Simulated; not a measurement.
## CoN, relaxation

The input file (plane waves):

```yaml
crystal:
  lattice:
    - [2.02612794, 2.02612794, 0.0]
    - [-2.02612794, 2.02612794, 0.0]
    - [0.0, 0.0, 4.05225589]
  atoms:
    - { symbol: Co, position: [0.0, 0.0, 0.0], spin: 4.0 }
    - { symbol: Co, position: [0.5, 0.5, 0.5], spin: -4.0 }
    - { symbol: "N", position: [0.0, 0.0, 0.5] }
    - { symbol: "N", position: [0.5, 0.5, 0.0] }
  symmetry: { detect: false, time_reversal: true }
kpoints:
  mp_grid: { grid: [7, 7, 5], shift: [0, 0, 0] }
magnetization:
  spin_polarized: true
scf:
  occupations: { method: fermi_dirac }
  lower_state_search: "off"
hamiltonian:
  pseudopotentials: { kind: paw }
  xc: pbe
  hubbard:
    projectors: all-electron-ortho-atomic
    sites: [{ species: Co, l: d, u_eff: 5.22 }]
basis:
  ecutwfc: 420
  fft_grid_basis: typed
relax:
  max_steps: 60
  cell: { p_target: 0.0 }
  f_tol: 0.03
output:
  forces: true
  stress: true
  eigenvalues: true
  bader: true
  populations: true
  elf: true
  write_potential: true
  volumetric_format: npy
  dos:
    e_range: [-12, 8]
    de: 0.05
    projected: { site_lists: { Co: [Co], "N": ["N"] } }
  write_density: true
checkpoint:
  read: saved_state
```

Launch command:

```bash
dft run input.yaml --threads 2 --pin off --max-ram 4096MiB --backend cpu --events-out ev --progress --plain --runs-dir out
```

Origin of the cell: a known structure type with other elements, at an estimated volume, so it need not be a known compound.

The smearing width isn't typed, so it takes its default of 0.1 eV.

The saved state is a converged single point of the same cell, with its larger moments on Co1 up, Co2 down.

The program first moved the atoms by about 0.01 Å at random, to leave a saddle point that the symmetry would hold.

Steps («new basis» is an SCF on plane waves selected anew at the same cell):

| step | ΔF (meV/atom) | max force component (eV/Å) | P (GPa) | volume (Å³) | SCF iterations | step was |
| --- | --- | --- | --- | --- | --- | --- |
| 1 | 0.0 | 0.207 | 28.84 | 33.27 | 7 | accepted |
| 2 | -57.7 | 0.143 | 14.73 | 35.04 | 13 | accepted |
| 3 | -81.9 | 0.059 | 2.10 | 37.09 | 13 | accepted |
| 4 | -82.3 | 0.001 | -0.13 | 37.52 | 9 | accepted |
| 5 | -82.3 | 0.002 | -0.01 | 37.50 | 4 | accepted |
| 6 | -82.3 | 0.000 | 0.00 | 37.50 | 6 | accepted |
| 7 | -90.0 | 0.000 | 1.25 | 37.50 | 17 | new basis |
| 8 | -90.1 | 0.001 | 0.08 | 37.75 | 6 | accepted |
| 9 | -90.0 | 0.000 | 0.00 | 37.77 | 5 | accepted |
| 10 | -90.3 | 0.000 | 0.01 | 37.77 | 12 | new basis |

Step 1, with forces in eV/Å:

```xyz
4
Lattice="2.026 2.026 0.000 -2.026 2.026 0.000 0.000 0.000 4.052" Properties=species:S:1:pos:R:3:forces:R:3 pbc="T T T" step=1
Co    0.001   -0.010   -0.002   -0.001    0.207    0.114
Co    0.002    2.035    2.030   -0.060   -0.036   -0.010
N    -0.004    0.008    2.030    0.074   -0.013   -0.045
N     0.001    2.033    0.007   -0.014   -0.158   -0.059
```

Step 2, with forces in eV/Å:

```xyz
4
Lattice="2.064 2.064 0.004 -2.059 2.059 0.000 0.004 0.004 4.122" Properties=species:S:1:pos:R:3:forces:R:3 pbc="T T T" step=2
Co    0.000   -0.007    0.000    0.000    0.143    0.067
Co    0.007    2.070    2.066   -0.043   -0.022    0.006
N    -0.001    0.008    2.066    0.048   -0.009   -0.035
N     0.003    2.069    0.008   -0.005   -0.111   -0.038
```

Step 3, with forces in eV/Å:

```xyz
4
Lattice="2.105 2.105 0.006 -2.096 2.096 0.000 0.006 0.006 4.204" Properties=species:S:1:pos:R:3:forces:R:3 pbc="T T T" step=3
Co    0.000   -0.001    0.003    0.001    0.059    0.017
Co    0.009    2.108    2.108   -0.022   -0.003    0.015
N     0.002    0.007    2.107    0.019   -0.001   -0.022
N     0.004    2.108    0.007    0.002   -0.055   -0.010
```

Step 4, with forces in eV/Å:

```xyz
4
Lattice="2.111 2.112 0.005 -2.104 2.105 0.000 0.005 0.005 4.221" Properties=species:S:1:pos:R:3:forces:R:3 pbc="T T T" step=4
Co    0.000    0.004    0.004    0.000    0.001   -0.001
Co    0.006    2.114    2.116   -0.001    0.001   -0.001
N     0.002    0.006    2.114    0.001   -0.001    0.001
N     0.004    2.112    0.006    0.000   -0.001    0.000
```

Step 7, with forces in eV/Å:

```xyz
4
Lattice="2.111 2.111 0.006 -2.102 2.102 0.000 0.006 0.006 4.224" Properties=species:S:1:pos:R:3:forces:R:3 pbc="T T T" step=7
Co    0.000    0.004    0.003    0.000    0.000    0.000
Co    0.008    2.113    2.119    0.000    0.000    0.000
N     0.003    0.007    2.116    0.000    0.000    0.000
N     0.005    2.110    0.006    0.000    0.000    0.000
```

Step 10, with forces in eV/Å:

```xyz
4
Lattice="2.117 2.117 0.007 -2.106 2.106 0.000 0.007 0.007 4.236" Properties=species:S:1:pos:R:3:forces:R:3 pbc="T T T" step=10
Co    0.000    0.004    0.003    0.000    0.000    0.000
Co    0.009    2.119    2.125    0.000    0.000    0.000
N     0.004    0.007    2.121    0.000    0.000    0.000
N     0.005    2.115    0.007    0.000    0.000    0.000
```

```
Free energy lowered by                                  : 90.3 meV/atom
Volume change                                           : 13.52 %
Final pressure                                          : 0.01 GPa
Relaxation steps listed                                 : 10
Site moments at the end (small spheres, which read low) : Co1 +2.3, Co2 -2.3 μB
Total moment                                            : 0.00 μB
```

Caveats: the displaced walk ended near the symmetry of the start; the k mesh is coarse if the cell is a metal; the magnetic state was chosen at the start cell and may not be the lowest after relaxing; the program displaced the start to leave a saddle point.

Time: 2 min on 2 threads of Intel(R) Xeon(R) 6975P-C (Granite Rapids), with other jobs on the host, peak memory 0.7 GiB, from a saved density.
